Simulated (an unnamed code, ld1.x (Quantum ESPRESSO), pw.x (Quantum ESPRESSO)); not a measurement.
## From atom to crystal: PAW potential for Tc

- Element: Tc
- Generator: ld1.x (Quantum ESPRESSO) 7.5
- Type: PAW
- Functional: PBEsol
- Relativity: scalar-relativistic
- Frozen core: [Ar] 3d10
- Valence charge: 15
- Reference configuration: 4s2 4p6 4d5 5s1 5p0 (charge +1)
- Partial waves: 4s (bound): rcut 1.40, rcutus 1.95 bohr; 5s (bound): rcut 1.40, rcutus 1.95 bohr; 4p (bound): rcut 1.65, rcutus 2.05 bohr; 5p (bound, empty): rcut 1.65, rcutus 2.05 bohr; 4d (bound): rcut 1.10, rcutus 1.55 bohr; 4d channel at 0.35 Ry: rcut 1.10, rcutus 1.55 bohr
- Local potential: all-electron potential smoothed inside 1.95 bohr (lloc = -1)
- Core correction: a·sin(br)/r model core inside 1.00 bohr
- Augmentation charge: BESSEL, radius 1.20 bohr

Crystal test: bcc Tc in pw.x 7.5, no spin, 15³ k-points, Fermi–Dirac smearing 0.01 Ry, cutoffs 85/680 Ry. The lattice is a test structure that the element need not adopt, and mesh and smearing are coarse.

pw.x input:

```
&control
  calculation='scf', prefix='x', pseudo_dir='./', outdir='./tmp', tstress=.true., disk_io='none'
/
&system
  ibrav=0, nat=1, ntyp=1, ecutwfc=85, ecutrho=680, nbnd=15,
  occupations='smearing', smearing='fd', degauss=0.01
/
&electrons
  conv_thr=1e-09, mixing_beta=0.4, electron_maxstep=70
/
ATOMIC_SPECIES
Tc 1.0 Tc.UPF
CELL_PARAMETERS angstrom
  -1.52563353 1.52563353 1.52563353
  1.52563353 -1.52563353 1.52563353
  1.52563353 1.52563353 -1.52563353
ATOMIC_POSITIONS crystal
Tc 0.0000 0.0000 0.0000
K_POINTS automatic
15 15 15 0 0 0
```

```bash
pw.x < Tc.scf.in > Tc.scf.out
```

How does the run end?

Failed (cdiaghg: S matrix not positive definite). The atomic test gives a lowest overlap eigenvalue of -0.14 in the p channel. The ghost test of this file was not conclusive. Its overlap operator is not positive definite. The log shows:

```
Message from routine setup:
     using ibrav=0 with symmetry is DISCOURAGED, use correct ibrav instead
     lattice parameter (alat)  =       4.9936  a.u.
     unit-cell volume          =      95.8533 (a.u.)^3
     number of electrons       =        15.00
     number of Kohn-Sham states=           15
     kinetic-energy cutoff     =      85.0000  Ry
     charge density cutoff     =     680.0000  Ry
     scf convergence threshold =      1.0E-09
     Exchange-correlation= SLA  PW   PSX  PSC
     number of k points=   120  Fermi-Dirac smearing, width (Ry)=  0.0100
     iteration #  1     ecut=    85.00 Ry     beta= 0.40
     total energy              =    -391.71913718 Ry
     estimated scf accuracy    <       1.43064442 Ry
     iteration #  2     ecut=    85.00 Ry     beta= 0.40
     total energy              =    -391.78551885 Ry
     estimated scf accuracy    <       0.11574951 Ry
     iteration #  3     ecut=    85.00 Ry     beta= 0.40
     Error in routine cdiaghg (58):
     S matrix not positive definite
```
